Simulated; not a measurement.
The calculation used an electronic-structure code, DFT PBE, scalar-relativistic, plane waves, PAW, and for the lanthanide a 4f-in-core norm-conserving potential. All cells share a 690 eV cutoff and Γ-centred k meshes spaced about 0.3 Å⁻¹ or finer (0.25 for metals, 2π included). No spin polarisation.

All energies are static (0 K, no zero-point motion).

Compare these two cells of TbW, each relaxed at this level.

A.

```
Tb W
1.0
     2.75159    1.58863    5.09265
    -2.75159    1.58863    5.09265
     0.00000   -3.17726    5.09265
Tb W
3 3
Direct
  0.00000 0.00000 0.00000
  0.61510 0.61510 0.61510
  0.38490 0.38490 0.38490
  0.50000 0.00000 0.00000
  0.00000 0.00000 0.50000
  0.00000 0.50000 0.00000
```

B.

```
Tb W
1.0
     3.41135   -4.14783    0.00000
     3.41135    4.14783    0.00000
     0.00000    0.00000    3.24719
Tb W
2 2
Direct
  0.70288 0.29712 0.00000
  0.29712 0.70288 0.00000
  0.17164 0.17164 0.50000
  0.82835 0.82835 0.50000
```

Question: Which would you expect to be lower, and how large is the difference?

Answer: A is lower, by 153 meV/atom. A has space group R-3m (No. 166), 22.3 Å³/atom and no gap on its mesh; B has space group Cmmm (No. 65), 23.0 Å³/atom and no gap. Counting all near atoms (those within 1.25 times the shortest distance at each site; a slash parts the counts of unlike sites), A has Tb 12/16, W 10 and B has Tb 13, W 1. The denser one is the lower, and pressure would at first widen the difference. Even the lower one lies +0.42 eV/atom against the reference forms of the elements (uncorrected), so neither is stable at this level. In A, Tb on a site of symmetry -3m is surrounded by 6 W at 3.00 Å and 6 Tb at 3.27 Å; Tb on a site of symmetry 3m is surrounded by 6 W at 3.27 Å, 3 Tb at 3.27 Å, 4 Tb at 3.52–3.55 Å and 3 W at 3.69 Å; W has 4 W at 2.75 Å, 2 Tb at 3.00 Å, 4 Tb at 3.27 Å and 2 Tb at 3.69 Å. In B, Tb has 8 W at 3.18–3.24 Å and 5 Tb at 3.25–3.50 Å; W has 1 W at 2.34 Å, 8 Tb at 3.18–3.24 Å and 2 W at 3.25 Å. Both come from trial cells of a structure search.

Spin–orbit coupling, which can matter for W, is left out. With atoms moved at random, A came back. B had no clear such test and can be a saddle point.

The lanthanide is trivalent by construction, without f bands, f moments or other valences.

Wall times, where recorded: PBE cell relaxation (2 runs, 4 to 6 atoms), 49 s to 1.9 min each on one thread; PBE phonon run, 13 min on 3 threads. They ran on Intel Xeon 6975P-C (Granite Rapids). Launch command of the longest: `dft run input.yaml --threads 3 --pin off --max-ram 8448MiB --backend cpu --events-out ev --progress --plain --runs-dir out`. This isn't a like-for-like benchmark. The hosts were shared with other jobs. The program was a development build.
